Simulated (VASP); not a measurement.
KFeO2:

```xyz
4
Lattice="-2.3659 2.3659 3.4795 2.3659 -2.3659 3.4795 2.3659 2.3659 -3.4795" Properties=species:S:1:pos:R:3 pbc="T T T"
K     0.0000    0.0000    3.4795
Fe    0.0000    0.0000    0.0000
O     0.0000    0.0000    1.4536
O     0.0000    0.0000    5.5055
```

The cell was built by a generator and needn't be a form met in nature.

```yaml
Program: VASP 6.6.1
Task: relaxation of cell and atoms
Functional: PBE
Potentials_or_basis: VASP PAW PBE potentials, release 64 (K_sv, Fe, O)
Cutoff: 520 eV
k_mesh: 5 × 5 × 5
Occupations: gaussian, width 0.15 eV
Spin: collinear spin, ferromagnetic start
Starting_moments: "[0.0, 3.0, 0.0, 0.0] μB"
```

At the start: pressure 41.6 GPa; volume 19.48 Å³/atom.

Question: Where does the relaxation end?

Answer: Over 24 steps the energy falls by 991.0 meV/atom and the volume is 25.11 Å³/atom (+28.9 %); space group I4/mmm (No. 139, to 0.05 Å); moment 1.00 μB per cell.

The path:
| step | energy change (eV) | largest force (eV/Å) | pressure (GPa) | volume (Å³) |
| --- | --- | --- | --- | --- |
| 1 | 0.0000 | 6.9191 | 41.64 | 77.91 |
| 2 | 10.2755 | 1.0486 | -30.47 | 136.13 |
| 3 | -0.7751 | 5.3244 | -5.59 | 96.98 |
| 4 | -1.4479 | 5.9422 | -2.42 | 92.86 |
| 5 | -1.8702 | 6.1359 | 12.66 | 83.45 |
| 6 | -2.0116 | 6.6544 | 3.71 | 87.81 |
| 7 | -2.0401 | 6.6261 | 5.46 | 86.84 |
| 8 | -3.5445 | 2.6433 | -5.70 | 100.64 |
| 9 | -3.5409 | 2.7593 | -5.11 | 99.58 |
| 10 | -2.1627 | 11.9803 | 21.71 | 93.92 |
| 11 | -3.9438 | 0.5991 | 0.15 | 97.32 |
| 12 | -3.9479 | 0.3541 | 0.76 | 97.20 |
| 13 | -3.9485 | 0.1728 | 1.18 | 97.12 |
| 14 | -3.9590 | 0.0753 | 1.21 | 98.74 |
| 15 | -3.9585 | 0.5167 | 0.19 | 101.66 |
| 16 | -3.9618 | 0.2908 | 0.38 | 100.14 |
| 17 | -3.9616 | 0.2284 | 0.91 | 99.79 |
| 18 | -3.9618 | 0.2696 | 0.25 | 99.97 |
| 19 | -3.9617 | 0.2493 | 1.07 | 99.87 |
| 20 | -3.9548 | 0.5074 | -1.02 | 102.00 |
| 21 | -3.9638 | 0.0017 | -0.22 | 100.54 |
| 22 | -3.9638 | 0.0408 | 0.45 | 100.42 |
| 23 | -3.9639 | 0.0177 | -0.60 | 100.49 |
| 24 | -3.9638 | 0.0372 | 0.03 | 100.44 |

Final structure:
```
K Fe O
1.0
    -2.44512    2.44512    4.20013
     2.44512   -2.44512    4.20013
     2.44512    2.44512   -4.20013
K Fe O
1 1 2
Direct
  0.50000 0.50000 0.00000
  0.00000 0.00000 0.00000
  0.19269 0.19269 0.00000
  0.80731 0.80731 0.00000
```

Caveat: the volume moved by over 15 % at a fixed basis, so the end points are rough; a cell with one magnetic atom can't hold antiferromagnetic order, which such compounds often take.

Run time: the PBE cell relaxation behind this (4 atoms in its input) took 12 min (wall time) on one MPI rank of Intel Xeon Platinum 8375C (Ice Lake). Command: `mpirun -np 1 vasp_std > vasp.out`. The host was shared with other jobs, which can slow a run.
